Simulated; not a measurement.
All numbers below come from DFT PBE, scalar-relativistic, plane waves, PAW. All cells share a 420 eV cutoff and Γ-centred k meshes spaced at most about 0.3 Å⁻¹ (about 0.25 or finer for metals, 2π included). No spin polarisation.

All energies are static (0 K, no zero-point motion).

Compare these two cells of Ti₃C, each relaxed at this level.

1.

```
CELL_PARAMETERS angstrom
1.50919 0.87133 7.27220
-1.50919 0.87133 7.27220
0.00000 -1.74266 7.27220
ATOMIC_POSITIONS crystal
Ti 0.27832 0.27832 0.27832
Ti 0.50000 0.50000 0.50000
Ti 0.72168 0.72168 0.72168
C 0.00000 0.00000 0.00000
```

2.

```
CELL_PARAMETERS angstrom
-1.54065 2.09503 4.54474
1.54065 -2.09503 4.54474
1.54065 2.09503 -4.54474
ATOMIC_POSITIONS crystal
Ti 0.50000 0.00000 0.50000
Ti 0.84265 0.34265 0.50000
Ti 0.15735 0.65735 0.50000
C 0.00000 0.00000 0.00000
```

Question: Which would you expect to be lower, and how large is the difference?

Answer: Cell 2 is lower, by 10 meV/atom. Cell 1 has space group R-3m (No. 166), 14.3 Å³/atom and no gap on its mesh; cell 2 has space group Immm (No. 71), 14.7 Å³/atom and no gap. In cell 1, Ti on a site of symmetry 3m has 3 C at 2.12 Å and 12 Ti at 2.97–3.02 Å; around Ti on a site of symmetry -3m lie 12 Ti at 3.00–3.02 Å; C is surrounded by 6 Ti at 2.12 Å. In cell 2, Ti on a site of symmetry mmm is surrounded by 2 C at 2.10 Å and 12 Ti at 2.97–3.11 Å; Ti on a site of symmetry mm2 is surrounded by 2 C at 2.10 Å and 12 Ti at 2.86–3.11 Å; C has 6 Ti at 2.10 Å. Both come from invented guesses. The lowest form computed isn't among them: it has space group P-3m1 (No. 164), 14.4 Å³/atom and lies 14 meV/atom below the best shown.

The k mesh leaves some 4 meV/atom of noise in the energy of each metallic cell. Cells relaxed within their symmetry can be saddle points. Some candidate types were left out of the draw beforehand, so a known form may be missing.
